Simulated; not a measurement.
## MgSe (zincblende): G0W0 against its settings

MgSe built on the zincblende prototype, relaxed with r2SCAN; one-shot G0W0 without spin-orbit coupling. All values are calculated for a non-magnetic cell, which may be hypothetical.

```
CELL_PARAMETERS angstrom
0.00000 2.97354 2.97354
2.97354 0.00000 2.97354
2.97354 2.97354 0.00000
ATOMIC_POSITIONS crystal
Mg 0.00000 0.00000 0.00000
Se 0.25000 0.25000 0.25000
```

Gaps are read over the mesh points alone. G0W0 values are finite-basis, finite-mesh values.
```
 start       potentials      frequency model   mesh  empty bands  screening cutoff (eV)  Kohn-Sham gap (eV)  G0W0 gap (eV)
   PBE              PAW  contour deformation  6×6×6          119                    100                2.65           4.05
   PBE              PAW  contour deformation  6×6×6          288                    180                2.65           4.14
   PBE              PAW  contour deformation  6×6×6          559                    260                2.65           4.16
 HSE06              PAW  contour deformation  6×6×6          288                    180                3.62           4.64
r2SCAN              PAW  contour deformation  6×6×6          288                    180                3.33           4.48
  PBE0              PAW  contour deformation  6×6×6          288                    180                4.27           4.85
   PBE              PAW     Godby-Needs pole  6×6×6          288                    180                2.65           4.14
   PBE              PAW  contour deformation  8×8×8           85                     80                2.65           3.99
   PBE  norm-conserving  contour deformation  6×6×6          288                    180                2.64           4.11
```

G0W0 moves the gap on the mesh from 2.65 eV (PBE) to 4.16 eV (direct at Γ). Renormalisation factors Z lie between 0.76 and 0.81.

Raising bands and cutoff together moves the gap by +0.09 eV (100 to 180 eV), then +0.02 eV (180 to 260 eV); the last step is small, which bounds nothing strictly. Starting from HSE06 (3.62 eV against PBE's 2.65 eV) gives 4.64 eV, +0.50 eV from G0W0@PBE at the same screening cutoff. Starting from r2SCAN (3.33 eV against PBE's 2.65 eV) gives 4.48 eV, +0.34 eV from G0W0@PBE at the same screening cutoff. Starting from PBE0 (4.27 eV against PBE's 2.65 eV) gives 4.85 eV, +0.71 eV from G0W0@PBE at the same screening cutoff. The Godby-Needs plasmon pole differs from contour deformation by 0.00 eV. Norm-conserving potentials (wave cutoff 1170 eV against 420 eV) shift the quasiparticle gap by -0.03 eV and the PBE gap by -0.01 eV. r2SCAN runs take a wave cutoff of 500 eV.

Time and hardware: 9 timed runs behind this (inputs of 2 atoms) needed 21 to 69 s of wall time each (median 43 s), on one NVIDIA H100 GPU, with 2 threads of AMD EPYC 7R13 (Zen 3). The hosts were shared, and the program was a development build.
